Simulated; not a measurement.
This Ga₄As₃N structure is the end of a relaxation. The cell was found from a structure generator's guess, not taken from experiment.

Computed with DFT PBE, scalar-relativistic, plane waves, PAW. Cutoff 420 eV, Γ-centred mesh, Gaussian smearing, no spin polarisation.

```
Ga As N
1.0
     3.65279    0.00000    0.00000
     0.00000    3.65279    0.00000
     0.00000    0.00000   10.85853
Ga As N
4 3 1
Direct
  0.00000 0.00000 0.50000
  0.50000 0.50000 0.32073
  0.00000 0.00000 0.00000
  0.50000 0.50000 0.67927
  0.00000 0.00000 0.73324
  0.00000 0.00000 0.26676
  0.50000 0.50000 0.00000
  0.50000 0.50000 0.50000
```

Energies over the elements count from the elements' standard structures at the same level (N₂ as a molecule), with no fitted energy shifts.

Question: What space group does it have?

Answer: P4/mmm (No. 123), with As and N ordered on rock salt sites. Conventional cell: a = 3.653 Å, c = 10.859 Å. Around Ga on a site of symmetry 4/mmm lie 2 As at 2.53 Å and 4 N at 2.58 Å; Ga on a site of symmetry 4mm has 1 N at 1.95 Å and 4 As at 2.65 Å; As on a site of symmetry 4mm is surrounded by 5 Ga at 2.53–2.65 Å and 1 Ga at 2.90 Å; around N lie 2 Ga at 1.95 Å and 4 Ga at 2.58 Å; 2 more sites not described.

Question: How far does it lie from the elements in energy?

Answer: +0.16 eV/atom. It can't be a ground state, since the elements alone are lower.

Question: Is it a metal?

Answer: Yes, bands cross the Fermi level on the 10×10×4 mesh.

The last run used a 10×10×4 mesh (in the run's order of axes) for its 8-atom cell and Gaussian smearing of 0.10 eV. The reference form of As is held partly by dispersion forces, which this level lacks. Symmetry constrained the relaxation, so the result can be a saddle point. Another cell of Ga4As3N relaxed alike, in P-4m2, lies 0.33 eV/atom lower, so this cell isn't the stable form at this level.

Wall times with 8 atoms in the input, where recorded: PBE single point, 13 s; PBE cell relaxation (4 runs), 1.8 to 7.3 min each. They ran on one thread of AMD EPYC (Zen 3). Launch command: `dft run input.yaml --threads 1 --pin off --max-ram 2560MiB --backend cpu --events-out ev --progress --plain --runs-dir out`. The times give a sense of scale, and aren't a controlled comparison. The hosts were shared, and the program was a development build.
